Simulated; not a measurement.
Stability checks on a candidate for Al6Ni5Pt

The cell was found from a structure generator's guess, not taken from experiment.

Level of theory: DFT PBE, scalar-relativistic, plane waves, PAW. The final run on the 12-atom cell used 420 eV, a Γ-centred 12×12×4 mesh, 0.10 eV smearing and no spin polarisation.

```cif
data_structure
_symmetry_space_group_name_H-M 'P 1'
_symmetry_Int_Tables_number 1
_cell_length_a 2.9202
_cell_length_b 2.9202
_cell_length_c 17.6712
_cell_angle_alpha 90.000
_cell_angle_beta 90.000
_cell_angle_gamma 90.000
_cell_volume 150.69
loop_
_atom_site_label
_atom_site_type_symbol
_atom_site_fract_x
_atom_site_fract_y
_atom_site_fract_z
_atom_site_occupancy
Al1 Al 0.00000 0.00000 0.59557 1
Al2 Al 0.00000 0.00000 0.75732 1
Al3 Al 0.00000 0.00000 0.91922 1
Al4 Al 0.00000 0.00000 0.08078 1
Al5 Al 0.00000 0.00000 0.24268 1
Al6 Al 0.00000 0.00000 0.40443 1
Ni1 Ni 0.50000 0.50000 0.67626 1
Ni2 Ni 0.50000 0.50000 0.83859 1
Ni3 Ni 0.50000 0.50000 0.00000 1
Ni4 Ni 0.50000 0.50000 0.16141 1
Ni5 Ni 0.50000 0.50000 0.32374 1
Pt1 Pt 0.50000 0.50000 0.50000 1
```

Formation energies are uncorrected and refer to the elements' standard structures at the same level.

Question: These tests were run: energy against the elements; phonons at Γ; elastic tensor. What do they show?

Answer:

```json
{"test": "energy against the elements", "result": "−0.69 eV/atom"}
{"test": "phonons at Γ", "result": "lowest optical mode 58 cm⁻¹"}
{"test": "elastic tensor", "result": "least eigenvalue 47 GPa"}
```

It fails none of these tests. Whether a mixture of other phases lies lower isn't tested here. Phonons away from Γ weren't computed.

Spin–orbit coupling, which can matter for Pt, is left out. Trial moments died out on the coarse mesh, so the last step has no spin; another magnetic start might hold. The run for the phonons used a 12×12×4 k mesh and Fermi–Dirac smearing of 0.15 eV. The run for the elastic tensor used a 12×12×4 k mesh and Fermi–Dirac smearing of 0.15 eV.

Wall-clock times, where recorded: PBE single point (12 atoms), 21 s; PBE cell relaxation (2 runs, 12 atoms), 88 s to 3.2 min each; PBE phonon run, 30 min; PBE elastic-constant run (12 atoms), 31 min. They ran on 4 threads of Intel Xeon at 2.5 GHz (Skylake/Cascade Lake). Launch command: `dft run input.yaml --threads 4 --pin off --max-ram 8192MiB --backend cpu --events-out ev --progress --plain --runs-dir out`. This isn't a like-for-like benchmark. The hosts were shared with other jobs. The program was a development build.
